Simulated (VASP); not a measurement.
Write the native input for VASP 6.6.1 that does the following.

```yaml
Task: single point
Functional: PBE
Potentials_or_basis: VASP PAW PBE potentials, release 64 (Al, Cu)
Cutoff: 520 eV
k_mesh: 12 × 12 × 6
Occupations: gaussian, width 0.1 eV
Spin: no spin polarisation
Dipole_correction: no
Further_INCAR_settings: ALGO = Fast; EDIFF = 1e-06; NBANDS = 26
```

The structure of Al2Cu lies in POSCAR:

```
Al2Cu
1.0
    2.8872951652      0.0000000000      0.0000000000
   -1.4436475826      2.5004709613      0.0000000000
    0.0000000000      0.0000000000     12.3026920026
Al Cu
4 2
Direct
    0.3333333333      0.6666666667      0.4084806835
    0.6666666667      0.3333333333      0.9084806835
    0.3333333333      0.6666666667      0.0915193165
    0.6666666667      0.3333333333      0.5915193165
    0.0000000000      0.0000000000      0.2500000000
    0.0000000000      0.0000000000      0.7500000000
```

The cell was built by a generator and needn't be a form met in nature.

The input as run:

INCAR

```
SYSTEM = Al2Cu
ALGO     = Fast           ! electronic algorithm
EDIFF    = 1E-6           ! SCF threshold, eV
ENCUT    = 520            ! plane-wave cutoff, eV
GGA      = PE             ! functional
ISIF     = 2              ! what is computed and relaxed
ISMEAR   = 0              ! smearing method
LASPH    = .True.         ! aspherical terms in the spheres
LCHARG   = .False.        ! write CHGCAR
LREAL    = .False.        ! projectors in reciprocal space
LWAVE    = .False.        ! write WAVECAR
NBANDS   = 26             ! bands
NELM     = 100            ! most SCF steps
PREC     = Accurate       ! precision mode
SIGMA    = 0.1            ! smearing width, eV
```

KPOINTS

```
k-points
0
Gamma
  12 12 6
  0 0 0
```

Potentials or basis: VASP PAW PBE potentials, release 64 (Al, Cu).

Command:

```sh
$ cat potpaw_PBE.64/Al/POTCAR potpaw_PBE.64/Cu/POTCAR > POTCAR
$ mpirun -np 1 vasp_std > vasp.out
```

Results of the run:

```yaml
Pressure: -0.3 GPa
Largest_force: 0.020 eV/Å
Band_gap_on_the_k_mesh: none (metal or under the smearing width)
```

Run time: 2.5 min on 1 thread of Intel(R) Xeon(R) 6975P-C (Granite Rapids) (shared host), peak memory 0.32 GiB.
